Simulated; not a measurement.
# Ligand exchange: C3H7Br + BH2(SH) → C3H8S + BH2Br

Species: C3H7Br (1-bromopropane) `CCCBr`, singlet; BH2(SH), singlet; C3H8S (1-propanethiol) `CCCS`, singlet; BH2Br `BBr`, singlet. The partners trade Br for SH: C–Br and B–SH bonds give way to C–SH and B–Br.

Shapes, held fixed at every level: PBE0-D4/def2-TZVP. Flexible molecules stand in one conformer, not always the lowest. Programs: an electronic-structure code. Electronic energies: no zero-point or thermal term.

| level | kind | ΔE (kJ/mol) | less CCSD(T)/def2-TZVPP | core time (sum over the molecules) |
| --- | --- | --- | --- | --- |
| HF/def2-TZVPP | Hartree–Fock | +9.3 | -6.0 | – |
| B3LYP-D4/def2-TZVPP | global hybrid | +17.5 | +2.2 | 49 s |
| PBE0-D4/def2-TZVPP | global hybrid | +16.5 | +1.2 | 31 s |
| wB97M-V/def2-TZVPP | range-separated hybrid | +15.1 | -0.2 | 2.1 min |
| B2PLYP/def2-TZVPP | double hybrid | +16.9 | +1.6 | 60 s |
| CCSD/def2-TZVPP | coupled cluster or CI | +13.9 | -1.4 | – |
| CCSD(T)/def2-TZVPP | coupled cluster or CI | +15.3 | 0.0 | 22 min |

The highest level, CCSD(T)/def2-TZVPP, gives ΔE = +15.3 kJ/mol; the levels span +9.3 to +17.5. The column of differences is taken from that level and isn't an error. No measured value is set beside it here. Relativity is left out for Br unless named. Correlated rows may include outer-core shells of Br, which these sets cover unevenly. Core time is wall time times threads, on shared x86 and Arm servers, and rough.

Time and hardware: 24 timed runs behind this (inputs of 4 to 12 atoms) took 0.55 s to 3.4 min of wall time each (median 4.1 s), on 1 to 4 threads of various AMD EPYC, Arm Neoverse and Intel Xeon processors (where recorded). Some hosts were shared with other jobs. The program was a development build.
